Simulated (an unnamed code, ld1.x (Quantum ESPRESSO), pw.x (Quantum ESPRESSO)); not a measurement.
**Sr (Z = 38): does the ultrasoft potential hold in the solid?**

Sr (Z = 38), ultrasoft, made with ld1.x (Quantum ESPRESSO) 7.5 (PBE, scalar-relativistic). Core [Ar] 3d10, reference 4s2 4p6 4d0 5s2 5p0. Waves: 4s (bound): rcut 1.75, rcutus 2.15 bohr; 5s (bound): rcut 1.75, rcutus 2.15 bohr; 4p (bound): rcut 2.10, rcutus 2.60 bohr; 5p (bound, empty): rcut 2.10, rcutus 2.60 bohr; 4d (bound, empty): rcut 3.60, rcutus 4.30 bohr; 4d channel at 5.1 Ry: rcut 3.60, rcutus 4.30 bohr. Local part: all-electron potential smoothed inside 3.35 bohr (lloc = -1). Core correction: a·sin(br)/r model core inside 1.25 bohr. Augmentation charge: PSQ, inside the norm-conserving radii.

Crystal test: bcc Sr in pw.x 7.5, no spin, 10³ k-points, Fermi–Dirac smearing 0.01 Ry, cutoffs 40/320 Ry. The reference is all-electron LAPW (unnamed code) with the same functional, mesh and smearing; V0 and B0 come from Birch–Murnaghan fits to the pressures at five volumes. Errors are pseudo minus all-electron; Δ is the rms difference of the E(V) curves that follow from these fits, minima aligned, over ±6 % about the mean V0. Mesh and smearing are coarse, so the numbers serve the comparison and aren't converged zero-temperature values; the lattice is a test structure that the element need not adopt.

```json
{"V (Å³/atom)": "51.857", "P all-electron (GPa)": "0.64", "P pseudo (GPa)": "3.99"}
{"V (Å³/atom)": "53.221", "P all-electron (GPa)": "0.31", "P pseudo (GPa)": "3.35"}
{"V (Å³/atom)": "54.586", "P all-electron (GPa)": "0.01", "P pseudo (GPa)": "2.77"}
{"V (Å³/atom)": "55.951", "P all-electron (GPa)": "-0.27", "P pseudo (GPa)": "2.25"}
{"V (Å³/atom)": "57.315", "P all-electron (GPa)": "-0.51", "P pseudo (GPa)": "1.79"}
```

All-electron: a0 = 4.780 Å (V0 = 54.61 Å³/atom), B0 = 11.4 GPa.

Pseudopotential: mean pressure error (GPa): +2.79. The pressure does not cross zero within the volumes sampled, so no fit is given. The largest radius (4.30 bohr) exceeds half the bond length (3.91 bohr), so the spheres overlap, which is one possible source of error among others. This is a poor potential for the solid. Atomic configuration tests: test run stopped at test 4 of 7 (negative rho).

Task: At the middle volume, how do free energy and pressure move when the wave cutoff is lowered (ecutrho held at 320 Ry)?

Result:

```tsv
cutoff (Ry)	shift of F (meV/atom)	shift of P (GPa)
18	+38.5	-0.59
24	+6.5	-0.02
32	+1.4	-0.02
```

The run at the middle volume (47 k-points, 14 iterations) took about 19 s on one core of a shared host (Neoverse-V1, 32 threads, 247 GiB, load 9).
